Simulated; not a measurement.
# ZrN (rocksalt): response to moved atoms and strain

How does ZrN (rocksalt) push back when it is distorted? Each run changes the relaxed cell in one way.

Method: DFT PBEsol, scalar-relativistic, plane waves, PAW.

3 further runs of the same task are left out: 2 that didn't finish, 1 set aside as unsound or not needed.

### Step 1. The structure to begin with

It takes space group Fm-3m (No. 225, cubic). The conventional cell has a = 4.552 Å, b = 4.552 Å, c = 4.552 Å, α = 90.00°, β = 90.00°, γ = 90.00°. Zr (site symmetry m-3m) is surrounded by 6 N at 2.28 Å. Around N (site symmetry m-3m) lie 6 Zr at 2.28 Å.

Structure file:

```cif
data_structure
_symmetry_space_group_name_H-M 'Fm-3m'
_symmetry_Int_Tables_number 225
_cell_length_a 4.5516
_cell_length_b 4.5516
_cell_length_c 4.5516
_cell_angle_alpha 90.000
_cell_angle_beta 90.000
_cell_angle_gamma 90.000
_cell_volume 94.30
loop_
_atom_site_label
_atom_site_type_symbol
_atom_site_symmetry_multiplicity
_atom_site_Wyckoff_symbol
_atom_site_fract_x
_atom_site_fract_y
_atom_site_fract_z
_atom_site_occupancy
Zr1 Zr 4 b 0.50000 0.00000 0.00000 1
N1 N 4 a 0.00000 0.00000 0.00000 1
```

This cell comes from an earlier session at PBEsol: 11.787 Å³/atom at 0.01 GPa, on a 12×12×12 mesh.

The changes: atom 1 (Zr) moved 0.08 Å along z; strain e2 = -0.02, atoms carried along.

### Step 2. Atom 1 (Zr) moved 0.08 Å along z

The input, input.yaml:

```yaml
crystal:
  lattice:
    - [0.0, 2.2758239707, 2.2758239707]
    - [2.2758239707, 0.0, 2.2758239707]
    - [2.2758239707, 2.2758239707, 0.0]
  atoms:
    - { symbol: Zr, position: [0.5175760518, 0.5175760518, 0.4824239482] }
    - { symbol: "N", position: [0.0, 0.0, 0.0] }
basis:
  ecutwfc: 420
  ecutrho_ratio: 4
kpoints:
  mp_grid: { grid: [12, 12, 12] }
hamiltonian:
  xc: pbesol
scf:
  occupations: { method: gaussian, width: 0.05 }
output:
  forces: true
  stress: true
  eigenvalues: true
  write_density: true
  write_potential: true
  elf: true
  volumetric_format: npy
```

Run with:

```
dft run input.yaml --threads 4 --pin off --max-ram 4096MiB --backend cpu --events-out ev --progress --plain --runs-dir out
```

The log of the run:

```text
Warning: RAYON_NUM_THREADS=4 ignored (pool sized by the plan → 4); use --threads N
Engine: dft, aarch64-unknown-linux-gnu
Pseudopotentials: kind: paw
Pseudopotential: Zr, paw, valence charge 12, recommended cutoff 420 eV (normal), Zr.paw
Pseudopotential: N, paw, valence charge 5, recommended cutoff 420 eV (normal), N.paw
Functional definition: PBEsol
  exchange = pbesol_x
  correlation = pbesol_c
Crystal: 2 atoms, lattice volume = 23.575 Å³
Basis set: ecut = 420 eV, 459 PW (Γ), exchange–correlation on 48×48×48 points (8 copies of the dense FFT grid, shifted against one another)
Bands: 13, of which v1, the nominal top of the filled ones, is band 9 counted from 1 (8 counted from 0)
Symmetry: 8 space group operations
Space group: I4mm (ITA 107), of the structure as read, at distance tolerance 2.9e-5 Å
k-points: 163 of 1728 (time reversal used)
Non-local potential: Zr, projectors of the file, l = 0: 3, l = 1: 2, l = 2: 2, l = 3: 2
Non-local potential: N, projectors of the file, l = 0: 2, l = 1: 2, l = 2: 1
PAW form: soft (Blöchl's): semilocal exchange-correlation on the pseudo side does not see the compensation charge
PAW frozen core: Zr, regenerated for the run's functional, and the local potential with it (the file was generated under x = pbe(κ = 0.804, μ = 0.2195149727645171), c = pbe(β = 0.06672455060314922))
PAW frozen core: N, regenerated for the run's functional, and the local potential with it (the file was generated under x = pbe(κ = 0.804, μ = 0.2195149727645171), c = pbe(β = 0.06672455060314922))
PAW one-centre angular grid: Zr, 590 points (default); XC on 64 Gauss nodes
PAW one-centre angular grid: N, 110 points (default); XC on 64 Gauss nodes
Initial density: superposition of atomic densities (neutral atoms: chi_scale 0, normalization atom), corrected by the library's trained network
Initial wavefunctions: pseudopotential atomic-orbital guess
Functional: x = pbesol(κ = 0.804, μ = 0.12345679012345678), c = pbesol(β = 0.046)
SCF iter   1: F=—  HF=-4510.954802 eV  |F-HF|=—  |Δ(HF+E_count)|=         —  Δρ=1.19e-2  dr2=3.37e-2  ethr=1.77e-3  ⟨swp⟩=5.1  Hψ=10499  notcnv=0
preconditioner: auto → none  [metal: Δε(μ)=0.044 eV  Ē_g=18.925 eV  σ=0.050 eV  W_gap=0.45  n_scr=8 (ndim 8)  ℏωp=29.6 eV  f_vac=0.000  D(μ)=0.26/eV (n_scr^D=0)  sad-step TF]
SCF iter   2: F=—  HF=-4510.949227 eV  |F-HF|=—  |Δ(HF+E_count)|=   5.58e-3  Δρ=6.67e-3  dr2=1.19e-2  ethr=1.99e-4  ⟨swp⟩=1.4  Hψ=3495  notcnv=0  defer=18
SCF iter   3: F=—  HF=-4510.946559 eV  |F-HF|=—  |Δ(HF+E_count)|=   2.67e-3  Δρ=6.63e-4  dr2=5.57e-5  ethr=6.99e-5  ⟨swp⟩=2.0  Hψ=3086  notcnv=0  defer=18
SCF iter   4: F=—  HF=-4510.946541 eV  |F-HF|=—  |Δ(HF+E_count)|=   1.81e-5  Δρ=9.65e-5  dr2=2.16e-6  ethr=3.28e-7  ⟨swp⟩=2.2  Hψ=3318  notcnv=0  defer=18
iter 5 did not close the SCF: its close was put off for the readings that it lacked (scf_convergence_deferred on its scf_iter line)
SCF iter   5: F=-4510.946540 eV  HF=-4510.946540 eV  |F-HF|=3.54e-8  |Δ(HF+E_count)|=   4.80e-7  Δρ=1.63e-5  dr2=4.88e-8  ethr=1.27e-8  ⟨swp⟩=2.7  Hψ=3264  notcnv=0  defer=18
SCF iter   6: F=-4510.946540 eV  HF=-4510.946540 eV  |F-HF|=2.29e-10  |Δ(HF+E_count)|=   1.87e-8  Δρ=4.64e-6  dr2=2.16e-9  ethr=2.87e-10  ⟨swp⟩=6.5  Hψ=12470  notcnv=0
SCF 1 converged in 6 iterations: F = -4510.946540 eV  dr2 = 2.16e-9
SCF converged after 6 iterations
Free energy (F): -4510.946540 eV
Harris-Foulkes:  -4510.946540 eV  (|F-HF|=2.29e-10)
Internal energy: -4510.946252 eV  (E = F + TS)
E sigma→0 (E₀):  -4510.946396 eV
Entropy (-TS):   -0.000289 eV (-0.144 meV/atom)
Fermi energy:    17.955268 eV
--- Per-component energies (eV) ---
  E_band       = -20.609747
  E_kinetic    = 468.373607
  E_local      = -611.518643  (includes V_loc(G=0)·N_el)
  E_nonlocal   = 124.967589
  E_hartree    = 183.738461
  E_xc         = -222.873524
  E_vxc        = -270.215878  (∫ρ·V_xc dr)
  E_paw        = -3021.822356  (= ΣΔE_a)
  E_vpaw       = -99.692717  (= ΣTr[D̂ρ^β])
  E_aug_tail   = 0.000115  (compensation charges beyond the density's cutoff)
  E_ewald      = -1432.005321
  E_core_change = 0.193819  (= ΣΔE_core)
  E_smearing   = -0.000289  (= −TS)
  E_closure    = -0.000000  (closes the sum)
  Σ components = -4510.946540   (vs F -4510.946540, Δ=0.00e0)
--- Forces (eV/Å), atoms counted from 1 ---
  atom   1  Zr     0.00000000     0.00000000    -0.92020815
  atom   2  N      0.00000000     0.00000000     0.92021324
  max |Σ_I F_I| component: 5.09e-6 eV/Å
--- Stress (GPa, compression-positive) ---
        0.084870       0.000000       0.000000
        0.000000       0.084870       0.000000
        0.000000       0.000000       2.264340
  P = ⅓ Tr σ = 0.8114 GPa (8.114 kbar)
--- Band table (eV; the first three rows and the last of 163) ---
  k-point 0: bands = ["-31.4450", "-9.0799", "-9.0687", "-9.0687", "1.6317", "15.1634", "15.1634", "15.1753", "17.5172", "17.6361", "17.6361", "19.5668", "19.7052"]
  k-point 1: bands = ["-31.4345", "-9.1701", "-9.0821", "-9.0756", "1.7830", "14.5019", "14.7889", "14.9168", "17.6318", "17.8002", "17.8568", "20.1089", "20.2287"]
  k-point 2: bands = ["-31.4057", "-9.4243", "-9.1011", "-9.0945", "2.1945", "13.3826", "14.0190", "14.1048", "18.0082", "18.2876", "18.3154", "21.3509", "21.4432"]
  k-point 162: bands = ["-31.2346", "-10.1004", "-9.4610", "-9.4610", "2.1643", "13.4229", "14.3302", "14.7829", "14.7829", "21.4370", "22.6627", "22.6627", "23.0707"]
```

It took 3.4 s on 4 threads of an Arm CPU, shared host; peak memory 0.44 GiB.

Read off: volume 11.787 Å³/atom, pressure 0.81 GPa, metallic.

Forces on the atoms, as numbers:

```
atom  x (eV/Å)  y (eV/Å)  z (eV/Å)
 Zr1     0.000     0.000    -0.920
  N2     0.000     0.000     0.920
```

Axes a, b and c in the maps are those of this run's conventional cell (a, b, c = 3.219, 3.219, 4.552 Å).

Density in a lattice plane of the grid's cell (edges 3.22 and 4.55 Å, at 0.000 of the third edge), which holds Zr and N.

Values in e/Å³, 12 rows by 8 columns:
```
2.99 1.90 0.59 0.23 0.17 0.23 0.59 1.89
0.93 0.66 0.32 0.17 0.14 0.17 0.32 0.66
0.40 0.32 0.20 0.14 0.12 0.14 0.20 0.32
1.26 0.81 0.28 0.15 0.13 0.15 0.28 0.81
3.99 3.03 0.81 0.20 0.16 0.20 0.81 3.03
2.86 4.13 1.44 0.26 0.17 0.26 1.44 4.11
3.99 3.82 1.15 0.23 0.17 0.23 1.14 3.82
2.39 1.57 0.44 0.17 0.14 0.17 0.44 1.57
0.60 0.44 0.23 0.14 0.12 0.14 0.23 0.44
0.99 0.69 0.32 0.17 0.13 0.17 0.32 0.69
3.06 1.91 0.59 0.22 0.16 0.22 0.59 1.92
3.49 2.89 0.79 0.26 0.17 0.26 0.79 2.89
```
Columns run along the first of these edges and rows up along the second, over one cell in 8 and 12 even steps from the bottom left corner. Atoms in the plane (fractional): Zr at (0.00, 0.48), N at (0.00, 0.00).

ELF in the same plane.

Values, 12 rows by 8 columns:
```
0.59 0.79 0.74 0.32 0.17 0.32 0.74 0.79
0.78 0.74 0.54 0.27 0.19 0.27 0.54 0.74
0.17 0.17 0.18 0.19 0.20 0.19 0.18 0.17
0.59 0.45 0.14 0.12 0.18 0.12 0.14 0.45
0.73 0.82 0.50 0.10 0.15 0.10 0.49 0.82
0.01 0.67 0.69 0.12 0.15 0.12 0.69 0.66
0.44 0.79 0.63 0.11 0.16 0.11 0.63 0.79
0.76 0.68 0.26 0.12 0.19 0.12 0.25 0.69
0.19 0.16 0.14 0.17 0.20 0.17 0.14 0.16
0.75 0.70 0.50 0.25 0.18 0.26 0.50 0.70
0.60 0.79 0.74 0.32 0.15 0.32 0.74 0.79
0.01 0.63 0.78 0.34 0.15 0.34 0.78 0.63
```
Columns run along the first of these edges and rows up along the second, over one cell in 8 and 12 even steps from the bottom left corner. Atoms in the plane (fractional): Zr at (0.00, 0.48), N at (0.00, 0.00).

Both are smooth fields of the valence electrons: close to the nuclei they are not physical.

Outside the cores ELF peaks at 0.82 in the shell around N, 0.6 Å from N.

### Step 3. Strain e2 = -0.02, atoms carried along

The input, input.yaml:

```yaml
crystal:
  lattice:
    - [0.0, 2.2303074913, 2.2758239707]
    - [2.2758239707, 0.0, 2.2758239707]
    - [2.2758239707, 2.2303074913, 0.0]
  atoms:
    - { symbol: Zr, position: [0.5, 0.5, 0.5] }
    - { symbol: "N", position: [0.0, 0.0, 0.0] }
basis:
  ecutwfc: 420
  ecutrho_ratio: 4
kpoints:
  mp_grid: { grid: [12, 12, 12] }
hamiltonian:
  xc: pbesol
scf:
  occupations: { method: gaussian, width: 0.05 }
output:
  forces: true
  stress: true
  eigenvalues: true
```

Run with:

```
dft run input.yaml --threads 4 --pin off --max-ram 4096MiB --backend cpu --events-out ev --progress --plain --runs-dir out
```

The log of the run:

```text
Warning: RAYON_NUM_THREADS=4 ignored (pool sized by the plan → 4); use --threads N
[... 7 set-up lines as earlier in the session ...]
Crystal: 2 atoms, lattice volume = 23.103 Å³
Basis set: ecut = 420 eV, 459 PW (Γ), exchange–correlation on 48×48×48 points (8 copies of the dense FFT grid, shifted against one another)
Bands: 13, of which v1, the nominal top of the filled ones, is band 9 counted from 1 (8 counted from 0)
Symmetry: 16 space group operations
Space group: I4/mmm (ITA 139), of the structure as read, at distance tolerance 2.8e-5 Å
k-points: 163 of 1728
[... 10 set-up lines as earlier in the session ...]
SCF iter   1: F=—  HF=-4510.971433 eV  |F-HF|=—  |Δ(HF+E_count)|=         —  Δρ=1.18e-2  dr2=3.26e-2  ethr=1.77e-3  ⟨swp⟩=5.1  Hψ=10508  notcnv=0
preconditioner: auto → none  [insulator: Δε(μ)=0.056 eV  Ē_g=19.054 eV  σ=0.050 eV  W_gap=0.57  n_scr=8 (ndim 8)  ℏωp=29.9 eV  f_vac=0.000  D(μ)=0.32/eV (n_scr^D=0)  ε∞_Penn≈3.5]
SCF iter   2: F=—  HF=-4510.963979 eV  |F-HF|=—  |Δ(HF+E_count)|=   7.45e-3  Δρ=3.10e-3  dr2=2.61e-3  ethr=1.92e-4  ⟨swp⟩=2.0  Hψ=3961  notcnv=0  defer=67
SCF iter   3: F=—  HF=-4510.963443 eV  |F-HF|=—  |Δ(HF+E_count)|=   5.36e-4  Δρ=5.39e-4  dr2=4.52e-5  ethr=1.54e-5  ⟨swp⟩=2.0  Hψ=2487  notcnv=0  defer=67
SCF iter   4: F=—  HF=-4510.963438 eV  |F-HF|=—  |Δ(HF+E_count)|=   5.20e-6  Δρ=1.02e-4  dr2=1.46e-6  ethr=2.66e-7  ⟨swp⟩=2.3  Hψ=2578  notcnv=0  defer=67
iter 5 did not close the SCF: its close was put off for the readings that it lacked (scf_convergence_deferred on its scf_iter line)
SCF iter   5: F=-4510.963438 eV  HF=-4510.963438 eV  |F-HF|=2.08e-9  |Δ(HF+E_count)|=   8.68e-8  Δρ=7.45e-6  dr2=4.55e-9  ethr=8.58e-9  ⟨swp⟩=2.6  Hψ=2993  notcnv=0  defer=67
SCF iter   6: F=-4510.963438 eV  HF=-4510.963438 eV  |F-HF|=2.00e-11  |Δ(HF+E_count)|=   2.86e-9  Δρ=8.59e-7  dr2=4.94e-11  ethr=2.68e-11  ⟨swp⟩=3.2  Hψ=7188  notcnv=0
SCF 1 converged in 6 iterations: F = -4510.963438 eV  dr2 = 4.94e-11
SCF converged after 6 iterations
Free energy (F): -4510.963438 eV
Harris-Foulkes:  -4510.963438 eV  (|F-HF|=2.00e-11)
Internal energy: -4510.963016 eV  (E = F + TS)
E sigma→0 (E₀):  -4510.963227 eV
Entropy (-TS):   -0.000422 eV (-0.211 meV/atom)
Fermi energy:    18.310227 eV
--- Per-component energies (eV) ---
  E_band       = -14.105789
  E_kinetic    = 469.815751
  E_local      = -599.103055  (includes V_loc(G=0)·N_el)
  E_nonlocal   = 125.005101
  E_hartree    = 180.395200
  E_xc         = -223.324654
  E_vxc        = -270.813598  (∫ρ·V_xc dr)
  E_paw        = -3021.919038  (= ΣΔE_a)
  E_vpaw       = -99.800516  (= ΣTr[D̂ρ^β])
  E_aug_tail   = 0.000114  (compensation charges beyond the density's cutoff)
  E_ewald      = -1442.026254
  E_core_change = 0.193819  (= ΣΔE_core)
  E_smearing   = -0.000422  (= −TS)
  E_closure    = 0.000000  (closes the sum)
  Σ components = -4510.963438   (vs F -4510.963438, Δ=0.00e0)
--- Forces (eV/Å), atoms counted from 1 ---
  atom   1  Zr     0.00000000    -0.00000000     0.00000000
  atom   2  N      0.00000000    -0.00000000    -0.00000000
  max |Σ_I F_I| component: 3.25e-29 eV/Å
--- Stress (GPa, compression-positive) ---
        1.903448       0.000000      -0.000000
        0.000000      14.102256      -0.000000
       -0.000000      -0.000000       1.903448
  P = ⅓ Tr σ = 5.9697 GPa (59.697 kbar)
--- Band table (eV; the first three rows and the last of 163) ---
  k-point 0: bands = ["-31.0094", "-8.6134", "-8.6134", "-8.6084", "1.9301", "15.5943", "15.5943", "15.7129", "17.8187", "17.8187", "18.0344", "19.8580", "20.0444"]
  k-point 1: bands = ["-30.9979", "-8.7163", "-8.6220", "-8.6161", "2.0896", "15.0191", "15.1707", "15.2632", "18.0498", "18.0528", "18.2272", "20.3927", "20.5921"]
  k-point 2: bands = ["-30.9665", "-8.9908", "-8.6453", "-8.6323", "2.5221", "13.8196", "14.3464", "14.4178", "18.4623", "18.6258", "18.7125", "21.6428", "21.8612"]
  k-point 162: bands = ["-30.7705", "-9.6985", "-9.0573", "-9.0573", "2.4241", "13.9662", "14.5957", "15.1093", "15.1093", "21.9241", "23.1978", "23.1978", "23.8387"]
```

It took 1.6 s on 4 threads of an Arm CPU, shared host; peak memory 0.41 GiB.

This gives: volume 11.552 Å³/atom, pressure 5.97 GPa, a metal on this mesh.

### Step 4. The distortions side by side

| change | change of free energy (meV/atom) | largest force (eV/Å) | largest change of stress (GPa) |
| --- | --- | --- | --- |
| atom 1 (Zr) moved 0.08 Å along z | 18.49 | 0.920 | 2.26 |
| strain e2 = -0.02, atoms carried along | 10.04 | 0.000 | 14.09 |

Moving atom 1 by 0.08 Å meets a restoring force of 0.920 eV/Å along the move, a force constant of about 11.5 eV/Å². The strain e2 = -0.02 changes that stress component by +14.09 GPa (compression positive), a ratio of 705 GPa; that is a secant over a finite strain with the atoms carried along, not the elastic constant. No change lowers the energy by more than 0.5 meV/atom; other distortions weren't tried. Spin polarisation wasn't allowed in this run.
